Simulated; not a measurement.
SnCl2 (3R-MoS2 type), relaxed with r2SCAN+rVV10, was run under altered settings. All numbers are computed, without spin polarisation but where a row says otherwise.

```
Sn Cl
1.0
     2.00393    1.15697    6.24385
    -2.00393    1.15697    6.24385
     0.00000   -2.31394    6.24385
Sn Cl
1 2
Direct
  0.00008 0.00008 0.00008
  0.42411 0.42411 0.42411
  0.24247 0.24247 0.24247
```

The base run's other keys:
```yaml
kpoints:
  mp_grid: { grid: [4, 4, 4] }
hamiltonian:
  xc: hse06
scf:
  occupations: { method: fixed }
  n_extra_bands: 4
```

It takes 17 iterations with 1683 plane waves at 420 eV and 13 k points, and leaves a mean stress of +1.06 GPa. The gap over this mesh is 3.252 eV. It ran on 4 threads of Arm Neoverse N1, with other jobs on the host.

Outcomes, with energy and stress as changes against the base:
```csv
setting,outcome,ΔF (meV/atom),Δ mean stress (GPa),gap on the mesh (eV),iterations,wall time
"PBE hybrid, exx coeff 0.15, omega 0.5 1/Å",converged,–,+0.4,2.691,14,31 s
"PBE hybrid, exx coeff 0.75, omega 0.1 1/Å",converged,–,-1.3,5.849,22,43 s
"PBE hybrid, exx coeff 0.4, unscreened",converged,–,-0.4,4.844,18,37 s
"PBE hybrid, exx coeff 0.35, omega 0.1 1/Å",converged,–,-0.3,4.017,15,33 s
"kpoints.mp_grid.shift: [0, 0, 0.5]","converged, warned",-0.7,0.0,3.470,17,48 s
```
A dash marks a value that wasn't obtained or can't be compared. Stress is positive in compression. Its mean hides that meshes of lower symmetry stress the axes unequally. The base took 36 s.

- PBE hybrid, exx coeff 0.15, omega 0.5 1/Å. That is 15 % exact exchange, screened with ω = 0.5 1/Å, against HSE06's 25 % screened at 0.208 1/Å. The mean stress moves by +0.4 GPa and the gap on the mesh by -0.561 eV (to 2.691). Totals of different functionals aren't comparable.
- PBE hybrid, exx coeff 0.75, omega 0.1 1/Å. That is 75 % exact exchange, screened with ω = 0.1 1/Å, against HSE06's 25 % screened at 0.208 1/Å. The mean stress moves by -1.3 GPa and the gap on the mesh by +2.597 eV (to 5.849). Totals of different functionals aren't comparable. The program warns that on this mesh the truncation of the exchange isn't bounded, so part of the change can be an error of the mesh.
- PBE hybrid, exx coeff 0.4, unscreened. That is 40 % exact exchange, at all ranges, against HSE06's 25 % screened at 0.208 1/Å. The mean stress moves by -0.4 GPa and the gap on the mesh by +1.592 eV (to 4.844). Totals of different functionals aren't comparable.
- PBE hybrid, exx coeff 0.35, omega 0.1 1/Å. That is 35 % exact exchange, screened with ω = 0.1 1/Å, against HSE06's 25 % screened at 0.208 1/Å. The mean stress moves by -0.3 GPa and the gap on the mesh by +0.765 eV (to 4.017). Totals of different functionals aren't comparable. The program warns that on this mesh the truncation of the exchange isn't bounded, so part of the change can be an error of the mesh.
- kpoints.mp_grid.shift: [0, 0, 0.5]. The free energy moves by -0.7 meV an atom, the mean stress by 0.0 GPa and the gap on the mesh by +0.218 eV (to 3.470). The mesh breaks the crystal's symmetry, so the stress, and any force that symmetry no longer fixes, lose it too. The gap changes mostly because other points are sampled; a mesh that misses a band edge overestimates it. Warned: symmetry narrowed by mesh.

Spin-orbit coupling is left out, which matters wherever the heavy atoms make up the band edges.

The stress of a hybrid is loosely converged in these runs.

The meshes of the hybrids are coarse, so their gaps aren't converged to the digits shown.
